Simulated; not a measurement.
Level of theory: DFT, r²SCAN, scalar-relativistic, no spin polarisation; plane waves to 500 eV with PAW datasets, Γ-centred 10×10×10 mesh, 0.05 eV Gaussian smearing. The datasets are the program's generated set soft_2.

The calculation on HfX, where X is one element, gave:

- Space group: Pm-3m (No. 221)
- Conventional cell: a = 3.313 Å, b = 3.313 Å, c = 3.313 Å, α = 90.00°, β = 90.00°, γ = 90.00°
- Volume: 18.18 Å³/atom
- Band gap: zero (metallic)
- Density of states at the Fermi level: 0.70 states/(eV·atom)
- Bader charges: Hf 1.78; X -1.78 e
- f electrons (orthogonalised atomic orbitals): Hf 14.00
- Formation energy from the elements (0 K, uncorrected): -1.01 eV/atom
- Bulk modulus (Birch–Murnaghan): 194 GPa
- Pressure derivative B0′: 4.2

Sites: Hf on 1a, X on 1b.

Which element is X?
A. Ir
B. Pt
C. Hg
D. Os

B. X is Pt, so the compound is HfPt.

The start was a prototype's sites filled with these elements; the Crystallography Open Database holds the compound in this structure.

Scalar-relativistic only: spin–orbit splittings of the heavy atoms' levels are missing. The relaxed cell is 8 % larger in volume than the cell of this structure in the Crystallography Open Database (16.85 Å³/atom, 1964).

Run times: 6 of the runs behind this (r2SCAN single point; inputs of 2 atoms) took 3.3 to 19 s of wall time each (median 4.8 s), on 2 threads of Arm Neoverse V1. Launch command: `dft run input.yaml --threads 2 --pin off --max-ram 2662MiB --backend cpu --events-out ev --progress --plain --runs-dir out`. The hosts were shared with other jobs. The program was a development build.
